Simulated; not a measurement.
Method: DFT PBE, scalar-relativistic, plane waves, PAW. Settings: cutoff 420 eV, Γ-centred meshes spaced at most about 0.3 Å⁻¹, and about 0.25 Å⁻¹ or finer for metals (2π included), Gaussian smearing. No spin polarisation in the final relaxations.

Temperature and zero-point effects are left out. All come from trial cells, and lower structures may exist.

Problem. Order these relaxed structures of ScH3 by energy, lowest first, with the energy over the lowest of them.
1.

Space group P6_3/mmc (No. 194). a = 4.514 Å, b = 4.514 Å, c = 3.397 Å, α = 90.00°, β = 90.00°, γ = 120.00°
```tsv
atom	site	symmetry	x	y	z
Sc	2d	-6m2	0.3333	0.6667	0.7500
H	6h	mm2	0.8178	0.1822	0.7500
```

2.

Space group P6_3/m (No. 176). a = 5.141 Å, b = 5.141 Å, c = 3.192 Å, α = 90.00°, β = 90.00°, γ = 120.00°
```json
{"atom": "Sc", "site": "2d", "symmetry": "-6..", "x": "0.3333", "y": "0.6667", "z": "0.7500"}
{"atom": "H", "site": "6h", "symmetry": "m..", "x": "0.6825", "y": "0.0920", "z": "0.7500"}
```

Solution. 2 (0 meV/atom), 1 (100 meV/atom). Forms: 2 P6_3/m; 1 Ni3Sn (D0_19) type, P6_3/mmc. Counting H atoms around Sc (those within 1.25 times the shortest such distance or 1.15 times the sum of covalent radii; a plus sign parts nearer from farther groups): cell 2 has Sc 9; cell 1 has Sc 6+6.

With hydrogen, zero-point motion can shift such differences by 10 meV/atom or more. Cells relaxed within their symmetry can be saddle points. The P6_3/m cell of ScH3 came from shaking the P6_3/mmc one. Some candidate types were left out of the draw beforehand, so a known form may be missing.

Cost: of two of the runs behind this (PBE cell relaxation; inputs of 8 atoms), the shorter took 12 s of wall time and the longer 40 s, on one thread of Arm Neoverse V2. Launch command: `dft run input.yaml --threads 1 --pin off --max-ram 2048MiB --backend cpu --events-out ev --progress --plain --runs-dir out`. The hosts were shared, and the program was a development build.
